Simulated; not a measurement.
Energy ranking of LiSe3 structures

Level of theory: DFT PBE, scalar-relativistic, plane waves, PAW. All cells share a 420 eV cutoff and Γ-centred k meshes spaced at most about 0.3 Å⁻¹ (about 0.25 or finer for metals, 2π included). No spin polarisation.

Energies over the elements count from the elements' standard structures at the same level, with no fitted energy shifts.

All energies are static (0 K, no zero-point motion). Only the structures computed here compete, so a lower one can exist. For metals, differences of a few meV/atom aren't resolved. In R-3m at 28.1 Å³/atom, P-6m2, P4/mmm, R-3m at 23.9 Å³/atom an odd number of electrons in the primitive cell allows no gap without spin; a larger cell or a magnetic state could open one. The reference form of Se is held partly by dispersion forces, which this level lacks.

Invented guesses were relaxed alike, and ends that match in structure were merged. ΔE counts from the first row. Coordination counts Se atoms around Li (those within 1.25 times the shortest such distance or 1.15 times the sum of covalent radii, 1.27 where that leaves under three; a plus sign parts nearer from farther groups; the shortest distance is added where it exceeds 1.18 times the sum of covalent radii). The ends were matched against large subsets of the Crystallography Open Database and the Materials Project, so a missing match doesn't prove that a structure is unreported.

```tsv
#	reached from	type and space group	atoms	Å³/atom	coordination	ΔE (meV/atom)	gap on mesh (eV)	in databases
1	AlF3 type (R-3c), changed on relaxing	R-3m (No. 166)	4	28.1	Li 6	0	0.00	no match
2	random cell	P-6m2 (No. 187)	4	25.4	Li 6	70	0.00	no match
3	random cell	P4/mmm (No. 123)	4	21.5	Li 2+8	160	0.00	no match
4	Mn3Ge type (Fm-3m) distorted into a subgroup	R-3m (No. 166)	4	23.9	Li 2	164	0.00	no match
5	A15 type (Pm-3n)	Pm-3n (No. 223)	8	20.0	Li 12 from 3.0 Å	285	0.00	no match
```

The lowest: Space group R-3m (No. 166), trigonal, a = 5.458 Å, c = 13.058 Å. Li is surrounded by 6 Se at 2.69 Å; Se is surrounded by 2 Li at 2.69 Å and 4 Se at 2.73 Å. Its energy over the elements is −0.25 eV/atom. Whether it is stable depends on the other phases of the system, which aren't compared here. An observed structure of this formula, if there is one, may be missing.

```yaml
crystal:
  lattice:
    - [2.72877, 1.57545, 4.35282]
    - [-2.72877, 1.57545, 4.35282]
    - [0.00000, -3.15091, 4.35282]
  atoms:
    - { symbol: Li, position: [0.00000, 0.00000, 0.00000] }
    - { symbol: Se, position: [0.00000, 0.50000, 0.00000] }
    - { symbol: Se, position: [0.00000, 0.00000, 0.50000] }
    - { symbol: Se, position: [0.50000, 0.00000, 0.00000] }
```

The second: Space group P-6m2 (No. 187), hexagonal, a = 3.964 Å, c = 7.468 Å. Li has 6 Se at 2.63 Å; Se on a site of symmetry 3m has 1 Se at 2.43 Å, 1 Se at 2.60 Å and 3 Li at 2.63 Å; around Se on a site of symmetry -6m2 lie 2 Se at 2.43 Å. Counting Se atoms around Li, the first and the second both have Li 6. The second holds Se–Se chains (shortest 2.43 Å); in the first the shortest Se–Se distance is 2.73 Å, near bonding range too. Cells relaxed within their symmetry can be saddle points. Some candidate types were left out of the draw beforehand, so a known form may be missing.
